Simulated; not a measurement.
Computed with DFT PBE, scalar-relativistic, plane waves, PAW. Settings: cutoff 420 eV, Γ-centred meshes spaced at most about 0.3 Å⁻¹, and about 0.25 Å⁻¹ or finer for metals (2π included), Gaussian smearing. No spin polarisation.

These are static total energies at zero pressure.

**Question.** Which of these relaxed structures of Al2In3 is the lowest in energy?
A.

Space group P4/mmm (No. 123). a = 3.711 Å, b = 3.711 Å, c = 17.218 Å, α = 90.00°, β = 90.00°, γ = 90.00°
```csv
atom,site,symmetry,x,y,z
Al,2h,4mm,0.5000,0.5000,0.2255
Al,2h,4mm,0.5000,0.5000,0.4010
In,2g,4mm,0.0000,0.0000,0.8749
In,2g,4mm,0.0000,0.0000,0.3122
In,1b,4/mmm,0.0000,0.0000,0.5000
In,1c,4/mmm,0.5000,0.5000,0.0000
```

B.

Space group P4mm (No. 99). a = 3.932 Å, b = 3.932 Å, c = 8.909 Å, α = 90.00°, β = 90.00°, γ = 90.00°
```tsv
atom	site	symmetry	x	y	z
Al	2c	2mm.	0.5000	0.0000	0.5965
In	1b	4mm	0.5000	0.5000	0.1777
In	1b	4mm	0.5000	0.5000	0.8425
In	1a	4mm	0.0000	0.0000	0.3447
```

C.

Space group P4/mbm (No. 127). a = 7.720 Å, b = 7.720 Å, c = 3.992 Å, α = 90.00°, β = 90.00°, γ = 90.00°
| atom | site | symmetry | x | y | z |
| --- | --- | --- | --- | --- | --- |
| Al | 4g | m.2m | 0.1234 | 0.6234 | 0.0000 |
| In | 2a | 4/m.. | 0.5000 | 0.5000 | 0.0000 |
| In | 4h | m.2m | 0.6782 | 0.1782 | 0.5000 |

**Answer.** C. The next of these, A, lies 28 meV/atom higher. Counting all near atoms (those within 1.25 times the shortest distance at each site; a plus sign parts nearer from farther groups; a slash parts the counts of unlike sites): C has Al 9, In 6+4/4+8; A has Al 9+4/14, In 13/10+4/14; B has Al 8, In 5/8. All come from invented guesses. The lowest form computed isn't among them: it has space group P4_2/mnm (No. 136), 23.6 Å³/atom and lies 15 meV/atom below the best shown. Even the lowest of the cells shown lies +0.14 eV/atom against the elements.

For metals, differences of a few meV/atom aren't resolved. Cells relaxed within their symmetry can be saddle points. Some types were kept out of the candidates beforehand, so the set may lack a known form.
